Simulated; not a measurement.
**Fixed-spin-moment curve of BaCrSn2O6**

We look at BaCrSn2O6: a small unrelaxed cell with one substitutional d or f atom, with 10 atoms per cell. One Ba of COD entry 1538370 is replaced by Cr, with no charge compensation.

```
Sn Ba Cr O
1.0
     8.21700    0.00000    0.00000
     0.00000    4.10850    0.00000
     0.00000    0.00000    4.10850
Sn Ba Cr O
2 1 1 6
Direct
  0.00000 0.00000 0.00000
  0.50000 0.00000 0.00000
  0.25000 0.50000 0.50000
  0.75000 0.50000 0.50000
  0.25000 0.00000 0.00000
  0.75000 0.00000 0.00000
  0.00000 0.50000 0.00000
  0.50000 0.50000 0.00000
  0.00000 0.00000 0.50000
  0.50000 0.00000 0.50000
```

Site labels below count the atoms in this order, from 1.

Method: DFT, PBE, PAW, plane waves, scalar-relativistic (development build ahead of 0.2.0).

| Setting | Value |
| --- | --- |
| Plane-wave cutoff | 420 eV |
| k-point mesh | 2×3×3 (Γ-centred) |
| Occupations | Fermi–Dirac smearing, 0.05 eV |
| Valence electrons | 88 |

The total moment includes the space between the atomic spheres.

A semilocal functional without U tends to delocalise d and f electrons, and can give a metal where the real compound is an insulator.

For a metal this mesh leaves errors of several meV/atom.

Each run fixes N↑ − N↓ and starts with that moment spread in parallel over the Cr atoms; no search for lower states follows. F is the free energy per cell, and F(lowest) that of the lowest run, the runs with a free moment included. Each row is one local solution, which need not be the lowest state at that M. The run at M = 0 starts without moments and gives the spin-unpolarised solution. The cell holds one magnetic atom, so only parallel order fits; orders in a larger cell may lie lower.

The run at M = 3.03 μB took 7.7 s on 4 threads of Arm Neoverse N1 (shared host), peak memory 0.58 GiB.

```json
{"fixed M (μB/cell)": "0.00", "F − F(lowest) (meV/cell)": "3009", "moments of Cr4 O6 (μB)": "0.00 0.00", "absolute moment (μB)": "0.00"}
{"fixed M (μB/cell)": "0.76", "F − F(lowest) (meV/cell)": "1799", "moments of Cr4 O6 (μB)": "0.79 -0.02", "absolute moment (μB)": "2.11"}
{"fixed M (μB/cell)": "1.51", "F − F(lowest) (meV/cell)": "?", "moments of Cr4 O6 (μB)": "?", "absolute moment (μB)": "?"}
{"fixed M (μB/cell)": "2.27", "F − F(lowest) (meV/cell)": "1307", "moments of Cr4 O6 (μB)": "2.28 -0.10", "absolute moment (μB)": "2.99"}
{"fixed M (μB/cell)": "3.03", "F − F(lowest) (meV/cell)": "873", "moments of Cr4 O6 (μB)": "2.98 -0.12", "absolute moment (μB)": "3.49"}
{"fixed M (μB/cell)": "3.78", "F − F(lowest) (meV/cell)": "163", "moments of Cr4 O6 (μB)": "3.80 -0.13", "absolute moment (μB)": "4.35"}
{"fixed M (μB/cell)": "4.54", "F − F(lowest) (meV/cell)": "229", "moments of Cr4 O6 (μB)": "3.98 -0.04", "absolute moment (μB)": "4.62"}
{"fixed M (μB/cell)": "5.29", "F − F(lowest) (meV/cell)": "?", "moments of Cr4 O6 (μB)": "?", "absolute moment (μB)": "?"}
{"fixed M (μB/cell)": "6.05", "F − F(lowest) (meV/cell)": "1976", "moments of Cr4 O6 (μB)": "4.35 0.29", "absolute moment (μB)": "6.05"}
```

At M = 0.76 μB the absolute moment far exceeds M, as opposite spins partly cancel within or between atoms, so the M = 0 row needn't join the others.

(1) Fill in the row for M = 1.51 μB.

(2) Fill in the row for M = 5.29 μB.

(3) Where do runs with a free total moment end?

Answers

(1) 1605 meV; moments Cr4 1.47, O6 -0.02 μB; absolute moment 2.37 μB.

(2) 860 meV; moments Cr4 4.19, O6 0.14 μB; absolute moment 5.29 μB.

(3) “usual moment, free total moment [Cr4 3.00 μB]” ends at 4.00 μB, 0 meV; “usual moment scaled by 0.1, free total moment [Cr4 0.30 μB]” ends at 4.00 μB, 0 meV.
